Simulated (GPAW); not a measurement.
Crystal: YN.

```xyz
2
Lattice="3.3549 0.0000 0.0000 -1.6774 2.9054 0.0000 0.0000 0.0000 3.0527" Properties=species:S:1:pos:R:3 pbc="T T T"
Y     1.6775    0.9685    0.0000
N     0.0000    1.9369    1.5264
```

The cell was built by a generator and needn't be a form met in nature.

Base run:

```yaml
Program: GPAW 26.7.0
Functional: r2SCAN
Potentials_or_basis: GPAW PAW data sets (gpaw-data 1.2.1)
Cutoff: 800 eV
Basis: pw
k_mesh: 6 × 6 × 6
Occupations: fermi-dirac, width 0.05 eV
Spin: no spin polarisation
Hubbard_terms: Y d U = 3 eV
```

Its results: band gap on the k mesh 1.03 eV, direct; pressure 5.9 GPa.

The run is repeated on the same cell with these changes: hubbard terms from Y d U = 3 eV to Y d U = 8 eV. What comes out?

Band gap on the k mesh 1.90 eV, direct; pressure 19.5 GPa.

Caveats: the PAW data sets were made with another functional, which shifts forces and pressure a little.

A k mesh can miss the band edges.

Cost: of two timed runs behind this (inputs of 2 atoms), the shorter took 2.1 min of wall time and the longer 2.2 min, on one thread of Arm Neoverse V2. The hosts were shared, so the times are rough.
